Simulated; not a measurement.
## ZrSe₃: from a trial structure to a relaxed crystal

These are results of DFT PBE, scalar-relativistic, plane waves, PAW, not measurements. Cutoff 420 eV, Γ-centred k mesh, Gaussian smearing, no spin polarisation in the final step.

The start puts ZrSe₃ on the A15 structure type (Pm-3n, No. 223), with Zr in place of Si, Se in place of Cr, at a guessed volume.

```
Zr Se
1.0
     5.79623    0.00000    0.00000
     0.00000    5.79623    0.00000
     0.00000    0.00000    5.79623
Zr Se
2 6
Direct
  0.00000 0.00000 0.00000
  0.50000 0.50000 0.50000
  0.00000 0.50000 0.25000
  0.00000 0.50000 0.75000
  0.25000 0.00000 0.50000
  0.75000 0.00000 0.50000
  0.50000 0.75000 0.00000
  0.50000 0.25000 0.00000
```

Cell and atoms relax at zero pressure; the relaxation can't lower the symmetry of the start. After a coarse first stage the cell is made exact in the group found at 0.06 Å.

The zero of energy is the elements' standard structures at the same level; no fitted shifts are applied.

(1) What does it relax into?

(2) What are its volume, energy, density and gap?

Results:

(1) It keeps Pm-3n (No. 223). The result has the A15 structure. Conventional cell: a = 5.404 Å. Around Zr lie 12 Se at 3.02 Å; Se has 2 Se at 2.70 Å, 4 Zr at 3.02 Å and 8 Se at 3.31 Å.

```
Zr Se
1.0
     5.40405    0.00000    0.00000
     0.00000    5.40405    0.00000
     0.00000    0.00000    5.40405
Zr Se
2 6
Direct
  0.00000 0.00000 0.00000
  0.50000 0.50000 0.50000
  0.00000 0.50000 0.25000
  0.00000 0.50000 0.75000
  0.25000 0.00000 0.50000
  0.75000 0.00000 0.50000
  0.50000 0.75000 0.00000
  0.50000 0.25000 0.00000
```

(2) The volume per atom is 19.73 Å³. The density is 6.91 g/cm³, the energy over the elements is -0.68 eV/atom and the gap on the 8×8×8 mesh is 0 eV (a metal).

The final run used a 8×8×8 mesh on its 8-atom cell and 0.10 eV smearing. For metals, differences of a few meV/atom aren't resolved. A structure relaxed within its symmetry needn't be a true minimum. The steps took about 60 core-seconds in all.

Cost: 3 runs of about 1 core-minutes in all, on Intel Xeon 6975P-C (Granite Rapids) (shared hosts).